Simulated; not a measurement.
An input:

```yaml
crystal:
  lattice:
    - [-1.8863422433, 1.8864166589, 1.3501843046]
    - [1.8864166589, -1.8863422433, 1.3501843046]
    - [3.4274507911, 3.4274507911, -1.3500480123]
  atoms:
    - { symbol: Nb, position: [0.0002466825, 0.9997533175, 0.0] }
    - { symbol: Nb, position: [0.7497533175, 0.2502466825, 0.5] }
hamiltonian:
  xc: lda
  pseudopotentials:
    kind: paw_fr
    paw:
      Nb: "pseudopotentials/Nb.paw"
basis:
  ecutwfc: 420
  fft_grid_basis: typed
kpoints:
  mp_grid: { grid: [13, 13, 7], shift: [0, 0, 0] }
magnetization:
  noncollinear: true
  spin_orbit: true
scf:
  occupations: { method: fermi_dirac, width: 0.1 }
```

and its output:

```
Warning: the record states the generating functional pbe (its physics header spells it `PBE`), which answers neither for hamiltonian.xc's functional nor for the lda family's — results may be inconsistent (PPs are generated against a specific XC)
Engine: dft, aarch64-unknown-linux-gnu
Pseudopotentials: kind: paw_fr
Pseudopotential: Nb, paw_fr, valence charge 13, recommended cutoff 420 eV (normal) 
Functional definition: SPW92
  exchange = slater_x
  correlation = pw_c
non-collinear run that drives no moment, with spin-orbit: no starting moment large enough to seed its density (crystal.atoms[].spin), no starting occupations that ask for one, no magnetisation constraint and no magnetic field, so the semilocal B_xc is pinned to zero
Crystal: 2 atoms, lattice volume = 34.919 Å³
Basis set: ecut = 420 eV, 665 PW (Γ)
Bands: 34, of which v1, the nominal top of the filled ones, is band 26 counted from 1 (25 counted from 0)
Symmetry: 4 space group operations + 4 with time reversal
Magnetic group: BNS 15.86 (UNI 93), of the structure as read, at distance tolerance 3.3e-5 Å
k-points: 322 of 1183
Projection manifold: j_resolved (fully-relativistic pseudo-atomic orbitals)
Non-local potential: Nb, projectors of the file, l = 0: 3, l = 1: 4, l = 2: 4, l = 3: 2
PAW form: soft (Blöchl's): semilocal exchange-correlation on the pseudo side does not see the compensation charge
PAW frozen core: Nb, regenerated for the run's functional, and the local potential with it (the file was generated under x = pbe(κ = 0.804, μ = 0.2195149727645171), c = pbe(β = 0.06672455060314922))
PAW one-centre angular grid: Nb, 590 points (default); XC on 64 Gauss nodes
Initial density: superposition of atomic densities (chi_scale 0.1, normalization cell)
Initial wavefunctions: pseudopotential atomic-orbital guess
Functional: x = slater, c = lda
SCF iter   1: F=—  HF=-8887.780763 eV  |F-HF|=—  |Δ(HF+E_count)|=         —  Δρ=7.95e-2  dr2=2.26e0  dr2_m=0.00e0 (ungated)  ethr=3.10e-3  |M|=0.00e0 ∫|m|=0.00e0 μB  |m|>n=0.0e0 m-floor=0.0e0 τ_xc=0.0e0  β_m=0.30  ⟨swp⟩=5.4  Hψ=26466  notcnv=0  defer=24
SCF iter   2: F=—  HF=-8887.325813 eV  |F-HF|=—  |Δ(HF+E_count)|=   4.55e-1  Δρ=5.90e-2  dr2=1.21e0  dr2_m=0.00e0 (ungated)  ethr=3.10e-3  |M|=0.00e0 ∫|m|=0.00e0 μB  |m|>n=0.0e0 m-floor=0.0e0 τ_xc=0.0e0  β_m=0.65  ⟨swp⟩=2.8  Hψ=8952  notcnv=0  defer=118
SCF iter   3: F=—  HF=-8886.837993 eV  |F-HF|=—  |Δ(HF+E_count)|=   4.88e-1  Δρ=3.54e-3  dr2=1.76e-3  dr2_m=0.00e0 (ungated)  ethr=3.10e-3  |M|=0.00e0 ∫|m|=0.00e0 μB  |m|>n=0.0e0 m-floor=0.0e0 τ_xc=0.0e0  β_m=0.75  ⟨swp⟩=2.1  Hψ=10073  notcnv=0  defer=118
SCF iter   4: F=—  HF=-8886.839092 eV  |F-HF|=—  |Δ(HF+E_count)|=   1.10e-3  Δρ=4.58e-4  dr2=5.25e-5  dr2_m=0.00e0 (ungated)  ethr=6.78e-6  |M|=0.00e0 ∫|m|=0.00e0 μB  |m|>n=0.0e0 m-floor=0.0e0 τ_xc=0.0e0  β_m=0.76  ⟨swp⟩=2.4  Hψ=10505  notcnv=0  defer=98
SCF iter   5: F=—  HF=-8886.839109 eV  |F-HF|=—  |Δ(HF+E_count)|=   1.66e-5  Δρ=1.18e-4  dr2=4.15e-6  dr2_m=0.00e0 (ungated)  ethr=2.02e-7  |M|=0.00e0 ∫|m|=0.00e0 μB  |m|>n=0.0e0 m-floor=0.0e0 τ_xc=0.0e0  β_m=0.70  ⟨swp⟩=2.1  Hψ=9692  notcnv=0  defer=98
SCF iter   6: F=-8886.839108 eV  HF=-8886.839108 eV  |F-HF|=4.53e-9  |Δ(HF+E_count)|=   9.75e-7  Δρ=1.37e-5  dr2=4.33e-8  dr2_m=0.00e0 (ungated)  ethr=3.85e-10  |M|=0.00e0 ∫|m|=0.00e0 μB  |m|>n=0.0e0 m-floor=0.0e0 τ_xc=0.0e0  ⟨swp⟩=1.2  Hψ=16967  notcnv=0
SCF 1 converged in 6 iterations: F = -8886.839108 eV  dr2 = 4.33e-8
SCF converged after 6 iterations
Magnetization: |M| = 0.0000 μB,  M = (+0.0000, +0.0000, +0.0000) μB
Absolute magnetization: 0.0000 μB (∫|m|)
  site 0: m = (+0.0000, +0.0000, +0.0000) μB, |m| = 0.0000 μB  (R = 1.11 Å)
  site 1: m = (+0.0000, +0.0000, +0.0000) μB, |m| = 0.0000 μB  (R = 1.11 Å)
Free energy (F): -8886.839108 eV
Harris-Foulkes:  -8886.839108 eV  (|F-HF|=4.53e-9)
Internal energy: -8886.767798 eV  (E = F + TS)
E sigma→0 (E₀):  -8886.803453 eV
Entropy (-TS):   -0.071310 eV (-35.655 meV/atom)
Fermi energy:    18.366739 eV
--- Per-component energies (eV) ---
  E_band       = -123.775640
  E_kinetic    = 794.127795
  E_local      = -1369.780052  (includes V_loc(G=0)·N_el)
  E_nonlocal   = 249.703375
  E_hartree    = 425.915971
  E_xc         = -349.905736
  E_vxc        = -426.646643  (∫ρ·V_xc dr)
  E_paw        = -5932.544533  (= ΣΔE_a)
  E_vpaw       = -223.003418  (= ΣTr[D̂ρ^β])
  E_aug_tail   = 0.000011  (compensation charges beyond the density's cutoff)
  E_ewald      = -2705.139270
  E_core_change = 0.854639  (= ΣΔE_core)
  E_smearing   = -0.071310  (= −TS)
  E_closure    = 0.000000  (closes the sum)
  Σ components = -8886.839108   (vs F -8886.839108, Δ=0.00e0)
```

Run time: the run behind this (2 atoms in its input) took 23 s (wall time) on 2 threads (processor not recorded). The program was a development build.
